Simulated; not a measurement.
**Relaxing bismuth (dhcp)**

The calculation used DFT, BLYP, plane waves (420 eV) with PAW, scalar-relativistic. The PAW files were generated under PBE, with cores re-solved for the functional.

k-point mesh 10×10×3, Fermi-Dirac smearing 0.1 eV, no spin polarisation. Cell and atoms relax.

Starting structure:

```
Bi
1.0
     3.55798    0.00000    0.00000
    -1.77899    3.08130    0.00000
     0.00000    0.00000   11.62037
Bi
4
Direct
  0.00000 0.00000 0.00000
  0.00000 0.00000 0.50000
  0.33333 0.66667 0.25000
  0.66667 0.33333 0.75000
```

Question: What cell does the relaxation end in?

Answer: P6_3/mmc with a = 3.608 Å, c = 12.206 Å (c/a = 3.383); 34.40 Å³ per atom against 31.85 at the start (8.0 %).

Question: How much energy does the relaxation gain?

Answer: 30.1 meV per atom.

Path of the relaxation (the plane waves are chosen anew near the end, which can shift the energy a little):

```csv
step,E − E(final) (meV/atom),V (Å³/atom),P (GPa),max force (eV/Å)
0,30.11,31.849,3.74,0.000
1,4.12,35.181,-0.92,0.000
2,1.08,34.510,-0.17,0.000
3,0.61,34.326,0.07,0.000
4,0.53,34.403,0.00,0.000
5,0.00,34.403,-0.01,0.000
```

Time and hardware: the BLYP relaxation behind this (4 atoms in its input) needed 20 s of wall time on 2 threads of Arm Neoverse V1. The host was shared with other jobs. The program was a development build.
